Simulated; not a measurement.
# In2Pt (Damiaoite): the cost of one run

Computed with an electronic-structure code (DFT PBE, with the methods named in each step, unless a step's input says otherwise).

1 further run of the same task is left out (it didn't finish).

### 1 The structure to begin with

Symmetry: Fm-3m, No. 225, cubic system. The conventional cell has a = 6.364 Å, b = 6.364 Å, c = 6.364 Å, α = 90.00°, β = 90.00°, γ = 90.00°. In (site symmetry -43m) is surrounded by 4 Pt at 2.76 Å. Around Pt (site symmetry m-3m) lie 8 In at 2.76 Å.

As a file:

```cif
data_structure
_symmetry_space_group_name_H-M 'Fm-3m'
_symmetry_Int_Tables_number 225
_cell_length_a 6.3640
_cell_length_b 6.3640
_cell_length_c 6.3640
_cell_angle_alpha 90.000
_cell_angle_beta 90.000
_cell_angle_gamma 90.000
_cell_volume 257.75
loop_
_atom_site_label
_atom_site_type_symbol
_atom_site_symmetry_multiplicity
_atom_site_Wyckoff_symbol
_atom_site_fract_x
_atom_site_fract_y
_atom_site_fract_z
_atom_site_occupancy
In1 In 8 c 0.25000 0.75000 0.75000 1
Pt1 Pt 4 a 0.00000 0.00000 0.00000 1
```

The file gives the conventional cell by its symmetry; the runs use the cell typed in the input.

Atoms are numbered in the order of the input: In1, In2, Pt3.

### 2 Cell and atoms relaxed, PAW

input.yaml reads:

```yaml
crystal:
  lattice:
    - [0.0, 3.182, 3.182]
    - [3.182, 0.0, 3.182]
    - [3.182, 3.182, 0.0]
  atoms:
    - { symbol: In, position: [0.25, 0.25, 0.25] }
    - { symbol: In, position: [0.75, 0.75, 0.75] }
    - { symbol: Pt, position: [0.0, 0.0, 0.0] }
kpoints:
  mp_grid: { grid: [10, 10, 10] }
scf:
  occupations: { method: fermi_dirac, width: 0.05 }
hamiltonian:
  xc: pbe
  pseudopotentials: { kind: paw }
output:
  forces: true
  stress: true
  write_density: true
  write_potential: true
  elf: true
  volumetric_format: npy
relax:
  f_tol: 0.005
  max_steps: 50
  cell: {}
```

On the command line:

```bash
$ dft run input.yaml --threads 2 --pin off --max-ram 6144MiB --backend cpu --events-out ev --progress --plain --runs-dir out
```

Q: Estimate wall time and peak memory on 2 threads of Arm Neoverse V1, shared host.

About 14 s, with a peak of 0.41 GiB.
